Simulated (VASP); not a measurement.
Here is a VASP 6.6.1 calculation.

The input INCAR:

```
ALGO = Fast
DIPOL = 0.5 0.5 0.500
EDIFF = 1E-7
ENCUT = 520
GGA = PE
IDIPOL = 3
ISIF = 2
ISMEAR = 1
KPAR = 2
LASPH = T
LCHARG = T
LDIPOL = T
LREAL = F
LVACPOTAV = T
LVHAR = T
LWAVE = F
NELM = 80
PREC = Accurate
SIGMA = 0.1
```

Contents of KPOINTS:

```
k-points
0
Gamma
  13 13 1
```

POSCAR

```
W4C3                                    
1.0
    1.4613884900      2.5311991400      0.0000000000
   -2.9227769700      0.0000000000      0.0000000000
    0.0000000000      0.0000000000     30.6490871400
  W               C             
     4     3
Selective dynamics
Direct
     0.0000000000000000    0.0000000000000000    0.3604088700000005   F   F   F
     0.0000000000000000    0.0000000000000000    0.4518738583280722   T   T   T
     0.0000000000000000    0.0000000000000000    0.5450245708877912   T   T   T
     0.0000000000000000    0.0000000000000000    0.6364479726918961   T   T   T
     0.6666669999999968    0.3333330000000032    0.4047687150130520   T   T   T
     0.6666669999999968    0.3333330000000032    0.4984572314973043   T   T   T
     0.6666669999999968    0.3333330000000032    0.5921289749946580   T   T   T
```

Potentials or basis: VASP PAW PBE potentials, release 64 (W_sv, C).

Launch:

```bash
$ cat potpaw_PBE.64/W_sv/POTCAR potpaw_PBE.64/C/POTCAR > POTCAR
$ mpirun -np 2 vasp_std > vasp.out
```

(1) Predict the work function of the upper face.

(2) Predict the work function of the lower face.

(3) Estimate the band gap on the k mesh.

## Answers

(1) 4.89 eV.

(2) 4.89 eV.

(3) none (metal or under the smearing width).

Timing: the VASP run behind this took 2.6 min of wall time on 2 MPI ranks of Intel Xeon 6975P-C (Granite Rapids). The host was shared with other jobs.
